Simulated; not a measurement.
## Two states of VClO

```yaml
crystal:
  lattice:
    - [3.74086, 0.01092, -0.02532]
    - [0.00953, 3.26272, -0.01058]
    - [-0.05299, -0.02536, 7.83632]
  atoms:
    - { symbol: V, position: [0.01517, 0.50250, 0.13459] }
    - { symbol: V, position: [0.48326, 0.01103, 0.90290] }
    - { symbol: Cl, position: [0.01756, 0.00726, 0.34880] }
    - { symbol: Cl, position: [0.44678, 0.47916, 0.67653] }
    - { symbol: O, position: [0.01650, 0.98206, 0.95640] }
    - { symbol: O, position: [0.52696, 0.49391, 0.04242] }
```

Single point with r2SCAN, with U_eff = 4.6 eV on V d (all-electron-ortho-atomic projectors). Cutoff 500 eV, PAW datasets, 5×6×3 (shifted by 0.5, 0.5, 0 steps) k mesh, fermi-dirac filling (width 0.1 eV).

State A: V1 up, V2 up (collinear spin). State B: V1 up, V2 down (collinear spin).

Task: Compare the two self-consistent states.

Result: State A is lower by 3.7 meV an atom at zero smearing.

```json
{"state": "A", "free energy (meV/atom)": "0.0", "largest moment in a small sphere (μB)": "1.58", "net moment (μB/cell)": "4.00", "gap on mesh (eV)": "1.92", "pressure (GPa)": "9.4", "largest force (eV/Å)": "4.17"}
{"state": "B", "free energy (meV/atom)": "3.7", "largest moment in a small sphere (μB)": "1.55", "net moment (μB/cell)": "0.00", "gap on mesh (eV)": "1.92", "pressure (GPa)": "9.4", "largest force (eV/Å)": "4.16"}
```

Origin: a strained cell with displaced atoms, so it need not be a known compound. Caveats: an odd or shifted mesh can miss the band edges, so this level's true gap may be smaller; atoms or cell far from equilibrium.

Of two timed runs behind this (inputs of 6 atoms), the shorter took 68 s of wall time and the longer 94 s, on one thread (processor not recorded). The program was a development build.
